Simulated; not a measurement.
These are results of DFT PBE, scalar-relativistic, plane waves, PAW, not measurements. All cells share a 420 eV cutoff and Γ-centred k meshes spaced at most about 0.3 Å⁻¹ (about 0.25 or finer for metals, 2π included). Cells run with spin keep no moment; the others have no spin polarisation.

Energies over the elements count from the elements' standard structures at the same level (Cl₂ as a molecule), with no fitted energy shifts.

These are static total energies at zero pressure. The comparison covers the computed candidates alone. Weakly bound directions are ill-defined at this level, which has no dispersion term.

A search for MoCl gave 4 distinct relaxed structures. Coordination counts Cl atoms around Mo (those within 1.25 times the shortest such distance or 1.15 times the sum of covalent radii). Cells relaxed within their symmetry can be saddle points.

Task: Which structure of MoCl came out lowest?

Result: The one with space group C2/m (No. 12), reached from: a relaxed cell, shaken at random and relaxed again. It has a = 5.483 Å, b = 3.166 Å, c = 9.602 Å, β = 91.1°, 20.8 Å³/atom, no gap on the mesh. Mo is surrounded by 3 Cl at 2.54 Å and 3 Mo at 2.62 Å; Cl has 3 Mo at 2.54 Å. Its energy over the elements is −0.43 eV/atom. Whether it is stable depends on the other phases of the system, which aren't compared here. An observed structure of this formula, if there is one, may be missing.

```
Mo Cl
1.0
     2.74155   -1.58302    0.00000
     2.74155    1.58302    0.00000
    -0.17840    0.00000    9.60062
Mo Cl
2 2
Direct
  0.33645 0.33645 0.59755
  0.66355 0.66355 0.40245
  0.67575 0.67575 0.78098
  0.32425 0.32425 0.21902
```

Task: How much higher is the P4/nmm structure with 19.9 Å³/atom and coordination Mo 4 (reached from: a cell proposed by chemical analogy)?

Result: 294 meV/atom. It has no gap on its mesh.

Task: How much higher is the R-3m structure with 19.7 Å³/atom and coordination Mo 3 (reached from: a cell proposed by chemical analogy)?

Result: 246 meV/atom. It has no gap on its mesh.

Some structure types and database cells were kept out of the candidates from the start, so a known form may be missing.
